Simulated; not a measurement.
Input and command of a calculation (plane waves; scalar-relativistic PAW potentials unless the input names others):

```yaml
crystal:
  lattice:
    - [5.4739961665, 0.0, 0.0]
    - [0.0, 5.4739961665, 0.0]
    - [0.0, 0.0, 7.599954857]
  atoms:
    - { symbol: Zn, position: [0.5, 0.5, 0.0] }
    - { symbol: Zn, position: [0.0, 0.0, 0.0] }
    - { symbol: S, position: [0.7246458912, 0.7753541088, 0.8266685451] }
    - { symbol: S, position: [0.7753541088, 0.2753541088, 0.1733314549] }
    - { symbol: S, position: [0.5, 0.0, 0.6760549717] }
    - { symbol: S, position: [0.0, 0.5, 0.3239450283] }
    - { symbol: S, position: [0.2753541088, 0.2246458912, 0.8266685451] }
    - { symbol: S, position: [0.2246458912, 0.7246458912, 0.1733314549] }
kpoints:
  mp_grid: { grid: [6, 6, 4] }
hamiltonian:
  xc: pbe
scf:
  occupations: { method: fixed }
  mixing: { preconditioner: resta }
output:
  forces: true
  eigenvalues: true
  stress: true
relax:
  adjacent_minimum: "off"
  f_tol: 0.001
  max_steps: 60
  cell: { stress_tol: 0.01 }
accuracy: high
```

```bash
dft run input.yaml --threads 4 --pin off --max-ram 12288MiB --backend cpu --events-out ev --progress --plain --runs-dir out
```

Abridged log:
```
Basis set: ecut = 420 eV, 4437 PW (Γ), exchange–correlation on 90×90×120 points (8 copies of the dense FFT grid, shifted against one another)
Bands: 38, of which v1, the nominal top of the filled ones, is band 30 counted from 1 (29 counted from 0)
Symmetry: 8 space group operations
k-points: 30 of 144 (time reversal used)
SCF iter   1: F=—  HF=-12052.706292 eV  |F-HF|=—  |Δ(HF+E_count)|=         —  Δρ=1.80e-3  dr2=1.10e-2  ethr=1.77e-3  ⟨swp⟩=5.0  Hψ=4654  notcnv=0  defer=160
SCF iter   2: F=—  HF=-12052.704180 eV  |F-HF|=—  |Δ(HF+E_count)|=   2.11e-3  Δρ=8.66e-4  dr2=1.76e-3  ethr=1.84e-5  ⟨swp⟩=2.9  Hψ=2172  notcnv=0  defer=180
SCF iter   3: F=—  HF=-12052.704815 eV  |F-HF|=—  |Δ(HF+E_count)|=   6.35e-4  Δρ=3.63e-4  dr2=3.11e-4  ethr=2.94e-6  ⟨swp⟩=2.4  Hψ=1821  notcnv=0  defer=180
SCF iter   4: F=—  HF=-12052.704988 eV  |F-HF|=—  |Δ(HF+E_count)|=   1.73e-4  Δρ=2.38e-4  dr2=1.13e-4  ethr=5.19e-7  ⟨swp⟩=2.0  Hψ=1818  notcnv=0  defer=168
SCF iter   5: F=—  HF=-12052.704983 eV  |F-HF|=—  |Δ(HF+E_count)|=   5.69e-6  Δρ=6.33e-5  dr2=1.53e-5  ethr=1.89e-7  ⟨swp⟩=2.1  Hψ=1645  notcnv=0  defer=93
SCF iter   6: F=—  HF=-12052.705049 eV  |F-HF|=—  |Δ(HF+E_count)|=   6.67e-5  Δρ=1.62e-5  dr2=1.08e-6  ethr=2.55e-8  ⟨swp⟩=2.1  Hψ=1779  notcnv=0  defer=87
SCF iter   7: F=-12052.705051 eV  HF=-12052.705051 eV  |F-HF|=6.94e-8  |Δ(HF+E_count)|=   1.68e-6  Δρ=5.19e-6  dr2=8.32e-8  ethr=1.67e-10  ⟨swp⟩=11.8  Hψ=7199  notcnv=0
SCF 1 converged in 7 iterations: F = -12052.705051 eV  dr2 = 8.32e-8
relax step   1: F+E_penalty+E_count = -12052.70505111 eV  Δ(F+E_penalty+E_count) = +0.000e0 eV  max|allowed force component| = 1.773e-3 eV/Å  Δτ_max = 0.0000 Å  P = -0.002 GPa  Ω = 227.730 Å³  (7 SCF iters, dr2 threshold 1.00e-7 eV, accepted)
Crystal: 8 atoms, lattice volume = 227.694 Å³
Initial density: handed on by an earlier stage of this run
Initial wavefunctions: those handed on with the density
SCF iter   1: F=—  HF=-12052.705025 eV  |F-HF|=—  |Δ(HF+E_count)|=         —  Δρ=2.75e-5  dr2=2.51e-6  ethr=4.22e-9  ⟨swp⟩=3.0  Hψ=4698  notcnv=0  defer=73
   ...
SCF iter   7: F=—  HF=-12052.705075 eV  |F-HF|=—  |Δ(HF+E_count)|=   1.14e-9  Δρ=1.28e-7  dr2=4.78e-11  ethr=1.36e-12  ⟨swp⟩=2.0  Hψ=1845  notcnv=0  defer=75
SCF iter   8: F=-12052.705075 eV  HF=-12052.705075 eV  |F-HF|=9.09e-12  |Δ(HF+E_count)|=  1.27e-10  Δρ=2.68e-8  dr2=1.99e-12  ethr=1.00e-12  ⟨swp⟩=9.4  Hψ=7202  notcnv=0
SCF 3 converged in 8 iterations: F = -12052.705075 eV  dr2 = 1.99e-12
relax step   3: F+E_penalty+E_count = -12052.70507541 eV  Δ(F+E_penalty+E_count) = -1.162e-5 eV  max|allowed force component| = 4.715e-4 eV/Å  Δτ_max = 0.0010 Å  P = +0.004 GPa  Ω = 227.665 Å³  energy of the carried Pulay correction = +9.666e-6 eV  (8 SCF iters, accepted)
Initial wavefunctions: pseudopotential atomic-orbital guess (no wavefunctions were taken with the density)
SCF iter   1: F=—  HF=-12052.704717 eV  |F-HF|=—  |Δ(HF+E_count)|=         —  Δρ=3.97e-5  dr2=7.71e-8  ethr=4.13e-7  ⟨swp⟩=3.0  Hψ=7201  notcnv=0  defer=180
SCF iter   2: F=—  HF=-12052.704990 eV  |F-HF|=—  |Δ(HF+E_count)|=   2.73e-4  Δρ=2.00e-5  dr2=1.95e-8  ethr=1.29e-10  ⟨swp⟩=3.4  Hψ=2591  notcnv=0  defer=161
SCF iter   3: F=—  HF=-12052.705072 eV  |F-HF|=—  |Δ(HF+E_count)|=   8.18e-5  Δρ=1.44e-6  dr2=7.96e-10  ethr=3.25e-11  ⟨swp⟩=2.1  Hψ=1971  notcnv=0  defer=161
SCF iter   4: F=—  HF=-12052.705072 eV  |F-HF|=—  |Δ(HF+E_count)|=   3.60e-7  Δρ=3.01e-7  dr2=1.13e-10  ethr=1.33e-12  ⟨swp⟩=2.0  Hψ=1839  notcnv=0  defer=161
SCF iter   5: F=—  HF=-12052.705072 eV  |F-HF|=—  |Δ(HF+E_count)|=  8.39e-10  Δρ=1.44e-7  dr2=4.28e-11  ethr=1.00e-12  ⟨swp⟩=2.0  Hψ=1350  notcnv=0  defer=161
SCF iter   6: F=-12052.705072 eV  HF=-12052.705072 eV  |F-HF|=9.09e-12  |Δ(HF+E_count)|=  1.91e-10  Δρ=2.56e-8  dr2=3.04e-12  ethr=1.00e-12  ⟨swp⟩=13.5  Hψ=7780  notcnv=0
SCF 4 converged in 6 iterations: F = -12052.705072 eV  dr2 = 3.04e-12
SCF converged after 6 iterations
Free energy (F): -12052.705072 eV
Harris-Foulkes:  -12052.705072 eV  (|F-HF|=9.09e-12)
Internal energy: -12052.705072 eV  (E = F + TS)
E sigma→0 (E₀):  -12052.705072 eV
Fermi energy:    2.504366 eV
--- Forces (eV/Å), atoms counted from 1 ---
  atom   1  Zn     0.00000000     0.00000000     0.00000000
  atom   2  Zn     0.00000000     0.00000000     0.00000000
  atom   3  S     -0.00029893     0.00029893    -0.00047275
  atom   4  S      0.00029893     0.00029893     0.00047275
  atom   5  S      0.00000000     0.00000000     0.00013438
  atom   6  S      0.00000000     0.00000000    -0.00013438
  atom   7  S      0.00029893    -0.00029893    -0.00047275
  atom   8  S     -0.00029893    -0.00029893     0.00047275
--- Stress (GPa, compression-positive) ---
        0.002686       0.000000       0.000000
        0.000000       0.002686       0.000000
        0.000000       0.000000       0.005035
  P = ⅓ Tr σ = 0.0035 GPa (0.035 kbar)
--- Relaxed structure (3 steps of the walk, 3 accepted, 1 SCFs on fresh bases) ---
  F+E_penalty+E_count = -12052.70507243 eV   max|allowed force component| = 4.728e-4 eV/Å   (the final SCF, on the basis selected at the relaxed cell)
  cell:  # Å, volume = 227.6651 Å³
    - [5.47086518, 0.0, 0.0]
    - [0.0, 5.47086518, 0.0]
    - [0.0, 0.0, 7.60649299]
  atoms:
    - { symbol: Zn, position: [0.5, 0.5, 0.0] }
    - { symbol: Zn, position: [0.0, 0.0, 0.0] }
    - { symbol: S, position: [0.72479556, 0.77520443, 0.82665150] }
    - { symbol: S, position: [0.77520443, 0.27520443, 0.17334849] }
    - { symbol: S, position: [0.5, 0.0, 0.67616153] }
    - { symbol: S, position: [0.0, 0.5, 0.32383846] }
    - { symbol: S, position: [0.27520443, 0.22479556, 0.82665150] }
    - { symbol: S, position: [0.22479556, 0.72479556, 0.17334849] }
```

Apart from outputs and empty bands, the input differs from a reference run on usual settings in accuracy: not typed → "high"; scf.mixing.preconditioner: not typed → "resta"; basis.ecutwfc: 420 → not typed. The reference, at the same start, ended its own course with a relaxed volume of 28.46 Å³/atom, pressure 0.00 GPa, largest force 0.001 eV/Å, gap on the mesh 1.71 eV. This run converged in 27 SCF iterations over all its steps (reference: 28) with an energy at zero smearing within 0.01 meV/atom of the reference's, a relaxed volume of 28.46 Å³/atom, pressure 0.00 GPa, largest force 0.001 eV/Å, gap on the mesh 1.71 eV.

The run took 28 s on 4 threads of Arm Neoverse V1 (shared host), peak memory 0.64 GiB.